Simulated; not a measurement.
## In4PtSe under compression: one row to predict

The structure comes from a proposed guess, relaxed at this level; another structure or a mixture of phases may lie lower.

All numbers below come from an electronic-structure code, DFT PBE, scalar-relativistic, plane waves, PAW. The final run on the 6-atom cell used 420 eV, a Γ-centred 8×8×6 mesh, 0.10 eV smearing and no spin polarisation.

```cif
data_structure
_symmetry_space_group_name_H-M 'P4/mmm'
_symmetry_Int_Tables_number 123
_cell_length_a 4.7296
_cell_length_b 4.7296
_cell_length_c 7.1358
_cell_angle_alpha 90.000
_cell_angle_beta 90.000
_cell_angle_gamma 90.000
_cell_volume 159.62
loop_
_atom_site_label
_atom_site_type_symbol
_atom_site_symmetry_multiplicity
_atom_site_Wyckoff_symbol
_atom_site_fract_x
_atom_site_fract_y
_atom_site_fract_z
_atom_site_occupancy
In1 In 4 i 0.00000 0.50000 0.78001 1
Pt1 Pt 1 a 0.00000 0.00000 0.00000 1
Se1 Se 1 d 0.50000 0.50000 0.50000 1
```

The cell was set to several volumes, with shape and atoms relaxed at each where symmetry leaves them free. Pressure is positive in compression, and energies count from the lowest row. No row has a gap on its mesh.

| row | V (Å³/atom) | P (GPa) | ΔE (meV/atom) |
| --- | --- | --- | --- |
| 1 | 23.412 | 6.74 | 58.3 |
| 2 | 24.210 | ? | ? |
| 3 | 25.008 | 2.55 | 14.0 |
| 4 | 25.806 | 1.45 | 3.5 |
| 5 | 26.604 | 0.00 | 0.0 |
| 6 | 27.402 | -1.20 | 3.1 |
| 7 | 28.200 | -2.17 | 11.6 |
| 8 | 29.264 | -3.24 | 29.6 |

Question: Find B = −V·ΔP/ΔV from rows 4 and 6 and from rows 1 and 3, and from the two its slope B′ and its value B0 at zero pressure.

Answer: Rows 4 and 6 give −(25.806 + 27.402)/2 × (-1.20 − (1.45))/(27.402 − 25.806) = 44.2 GPa at a mean pressure of 0.12 GPa. Rows 1 and 3 give −(23.412 + 25.008)/2 × (2.55 − (6.74))/(25.008 − 23.412) = 63.6 GPa at a mean pressure of 4.64 GPa. So B′ = (63.6 − 44.2)/(4.64 − (0.12)) = 4.29 and B0 = 44.2 − 4.29 × (0.12) = 43.7 GPa. A third-order Birch–Murnaghan fit to all the energies gives B0 = 40.4 GPa and B′ = 3.4.

Question: Estimate the pressure and energy of row 2.

Answer: From row 5, V0 = 26.604 × (1 + (0.00)/43.7) = 26.604 Å³/atom. Murnaghan's form P = (B0/B′)·[(V0/V)^B′ − 1] gives (43.7/4.29) × [(26.604/24.210)^4.29 − 1] = 5.08 GPa; the computed pressure is 4.40 GPa, so the estimate is off by +0.68 GPa. The work of compression from row 3, with the mean of the two pressures, gives ΔE = 14.0 + (5.08 + 2.55)/2 × (25.008 − 24.210)/160.2 × 1000 = 33.0 meV/atom (1 eV/Å³ = 160.2 GPa); the computed value is 30.7 meV/atom.

Spin–orbit coupling, which can matter for Pt, is left out. All volumes keep the k mesh of the relaxed cell. Symmetry constrained the relaxation, so the result can be a saddle point.

Wall time of the runs with 6 atoms in the input, where recorded: PBE cell relaxation (2 runs), 43 s to 3.8 min each; PBE fixed-volume relaxation (7 runs), 2.1 to 3.9 min each. They ran on one thread of Intel Xeon Platinum 8259CL (Skylake/Cascade Lake). Launch command: `dft run input.yaml --threads 1 --pin off --max-ram 2560MiB --backend cpu --events-out ev --progress --plain --runs-dir out`. Each time covers all that its run computed. The hosts were shared with other jobs. The program was a development build.
